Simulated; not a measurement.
# Band table of InRh

```
CELL_PARAMETERS angstrom
3.19600 0.00000 0.00000
0.00000 3.19600 0.00000
0.00000 0.00000 3.19600
ATOMIC_POSITIONS crystal
In 0.50000 0.50000 0.50000
Rh 0.00000 0.00000 0.00000
```

The base volume is that of a database entry, with shape and atoms relaxed on PAW files at held volume, so it needn't be at zero pressure; the structure needn't be the stable phase, at rest or compressed.

Level of theory: DFT with PBE, scalar-relativistic, in the program; a Γ-centred 11×11×11 k mesh, Fermi–Dirac smearing of 0.05 eV, no spin polarisation. LAPW: all electrons, basis error target 1 meV/atom.

Path points, in fractions of the reciprocal vectors: Γ (0.000, 0.000, 0.000), X (0.000, 0.500, 0.000), M (0.500, 0.500, 0.000), R (0.500, 0.500, 0.500). The distance column jumps between branches of the path. Levels in eV from the Fermi level; bands 14 to 27, counted from the lowest band of the run. The gap is zero, the pressure 6.37 GPa.

```
# k(1/Å) point b14 b15 b16 b17 b18 b19 b20 b21 b22 b23 b24 b25 b26 b27
0.000 Γ -15.05 -15.05 -14.55 -14.55 -14.55 -10.47 -3.42 -3.42 -1.26 -1.26 -1.26 4.58 4.58 4.58
0.140 - -15.04 -15.03 -14.55 -14.55 -14.54 -10.38 -3.42 -3.41 -1.36 -1.36 -1.27 4.05 4.78 4.78
0.281 - -15.03 -14.97 -14.57 -14.57 -14.54 -10.12 -3.42 -3.39 -1.60 -1.60 -1.28 2.89 5.35 5.35
0.421 - -15.02 -14.88 -14.59 -14.59 -14.53 -9.69 -3.46 -3.42 -1.91 -1.91 -1.30 1.68 6.20 6.20
0.562 - -15.00 -14.79 -14.62 -14.62 -14.52 -9.09 -3.77 -3.42 -2.21 -2.21 -1.33 0.73 7.24 7.24
0.702 - -14.98 -14.70 -14.64 -14.64 -14.51 -8.33 -4.44 -3.43 -2.45 -2.45 -1.35 0.23 8.44 8.44
0.843 - -14.97 -14.66 -14.66 -14.64 -14.51 -7.45 -5.37 -3.43 -2.60 -2.60 -1.37 0.05 9.73 9.73
0.983 X -14.97 -14.67 -14.67 -14.62 -14.50 -6.67 -6.19 -3.43 -2.65 -2.65 -1.38 0.02 10.09 10.78
1.123 - -14.96 -14.68 -14.67 -14.61 -14.51 -6.66 -6.09 -3.38 -2.64 -2.62 -1.40 0.02 8.97 10.36
1.264 - -14.92 -14.73 -14.68 -14.58 -14.55 -6.62 -5.78 -3.24 -2.58 -2.50 -1.47 0.01 7.41 8.73
1.404 - -14.88 -14.80 -14.69 -14.59 -14.52 -6.56 -5.29 -3.02 -2.51 -2.34 -1.56 -0.02 5.96 7.18
1.545 - -14.87 -14.85 -14.70 -14.64 -14.45 -6.47 -4.66 -2.78 -2.45 -2.16 -1.66 -0.08 4.71 5.78
1.685 - -14.93 -14.83 -14.71 -14.68 -14.37 -6.36 -3.96 -2.55 -2.39 -1.99 -1.75 -0.22 3.74 4.65
1.826 - -14.97 -14.82 -14.72 -14.71 -14.31 -6.27 -3.32 -2.40 -2.36 -1.87 -1.80 -0.43 3.12 3.89
1.966 M -14.98 -14.82 -14.72 -14.72 -14.29 -6.23 -3.03 -2.35 -2.35 -1.83 -1.83 -0.55 2.91 3.62
2.165 - -14.96 -14.83 -14.72 -14.71 -14.33 -6.33 -3.51 -2.49 -2.36 -1.89 -1.80 -0.28 3.10 4.31
2.363 - -14.88 -14.85 -14.69 -14.66 -14.45 -6.87 -3.97 -2.75 -2.49 -2.02 -1.73 0.40 3.15 6.30
2.562 - -14.88 -14.77 -14.65 -14.61 -14.60 -7.89 -3.81 -3.00 -2.63 -2.10 -1.63 1.32 3.19 8.73
2.760 - -14.93 -14.77 -14.68 -14.61 -14.57 -8.94 -3.48 -3.19 -2.50 -2.01 -1.50 2.36 3.33 7.34
2.959 - -14.99 -14.92 -14.60 -14.58 -14.55 -9.78 -3.40 -3.32 -1.97 -1.75 -1.38 3.40 3.69 6.00
3.158 - -15.03 -15.01 -14.56 -14.55 -14.55 -10.29 -3.41 -3.40 -1.45 -1.42 -1.29 4.24 4.25 4.98
3.356 Γ -15.05 -15.05 -14.55 -14.55 -14.55 -10.47 -3.42 -3.42 -1.26 -1.26 -1.26 4.58 4.58 4.58
3.599 - -15.01 -15.01 -14.56 -14.56 -14.55 -10.21 -3.39 -3.39 -1.57 -1.39 -1.39 4.41 4.44 4.44
3.843 - -14.91 -14.91 -14.60 -14.60 -14.59 -9.44 -3.30 -3.30 -2.13 -1.76 -1.76 4.09 4.09 4.11
4.086 - -14.76 -14.76 -14.68 -14.67 -14.67 -8.29 -3.20 -3.20 -2.35 -2.15 -2.15 3.76 3.76 3.80
4.329 - -14.78 -14.74 -14.74 -14.59 -14.59 -7.02 -3.55 -3.55 -1.99 -1.99 -1.78 3.30 3.57 3.57
4.572 - -14.85 -14.81 -14.81 -14.43 -14.43 -5.93 -4.16 -4.16 -1.37 -1.37 -0.29 2.30 3.61 3.61
4.815 - -14.87 -14.85 -14.85 -14.32 -14.32 -5.14 -4.63 -4.63 -0.75 -0.75 0.82 2.19 3.91 3.91
5.059 R -14.86 -14.86 -14.86 -14.28 -14.28 -4.81 -4.81 -4.81 -0.49 -0.49 0.29 4.27 4.27 4.27
5.257 - -14.87 -14.86 -14.85 -14.32 -14.30 -5.03 -4.70 -4.69 -0.75 -0.59 0.67 2.89 3.22 4.66
5.456 - -14.88 -14.83 -14.81 -14.43 -14.34 -5.51 -4.44 -4.36 -1.33 -0.96 1.09 1.39 2.48 5.65
5.654 - -14.87 -14.79 -14.75 -14.58 -14.40 -5.98 -4.31 -3.91 -1.98 -1.54 0.10 0.57 3.67 6.23
5.853 - -14.83 -14.75 -14.73 -14.67 -14.48 -6.34 -4.71 -3.42 -2.57 -1.75 -0.98 0.21 5.37 6.81
6.052 - -14.86 -14.76 -14.71 -14.59 -14.55 -6.55 -5.42 -3.03 -3.01 -1.86 -1.59 0.06 7.25 7.68
6.250 - -14.94 -14.69 -14.68 -14.60 -14.53 -6.65 -5.99 -3.33 -2.75 -2.45 -1.43 0.02 8.87 9.19
6.449 X -14.97 -14.67 -14.67 -14.62 -14.50 -6.67 -6.19 -3.43 -2.65 -2.65 -1.38 0.02 10.09 10.78
7.839 R -14.86 -14.86 -14.86 -14.28 -14.28 -4.81 -4.81 -4.81 -0.49 -0.49 0.29 4.27 4.27 4.27
7.979 - -14.87 -14.86 -14.86 -14.31 -14.28 -4.92 -4.75 -4.75 -0.67 -0.49 0.49 3.59 3.59 4.13
8.120 - -14.89 -14.84 -14.84 -14.39 -14.28 -5.20 -4.58 -4.58 -1.12 -0.50 1.00 2.53 2.53 3.91
8.260 - -14.91 -14.81 -14.81 -14.49 -14.29 -5.53 -4.29 -4.29 -1.69 -0.51 1.48 1.48 1.63 3.76
8.401 - -14.94 -14.78 -14.78 -14.61 -14.29 -5.82 -3.89 -3.89 -2.23 -0.53 0.49 0.49 2.19 3.68
8.541 - -14.96 -14.75 -14.75 -14.72 -14.29 -6.05 -3.40 -3.40 -2.66 -0.54 -0.44 -0.44 2.60 3.64
8.681 - -14.98 -14.79 -14.73 -14.73 -14.29 -6.18 -2.94 -2.82 -2.82 -1.27 -1.27 -0.55 2.84 3.63
8.822 M -14.98 -14.82 -14.72 -14.72 -14.29 -6.23 -3.03 -2.35 -2.35 -1.83 -1.83 -0.55 2.91 3.62
```

Run time: the run behind this (2 atoms in its input) took 16 s on one thread of Intel Xeon Platinum 8488C (Sapphire Rapids), with a peak memory of 0.44 GiB. The command was `dft run input.yaml --threads 1 --pin off --max-ram 2048MiB --backend cpu --events-out ev --progress --plain --runs-dir out`. The host was shared, so the time is rough. The program was a development build.
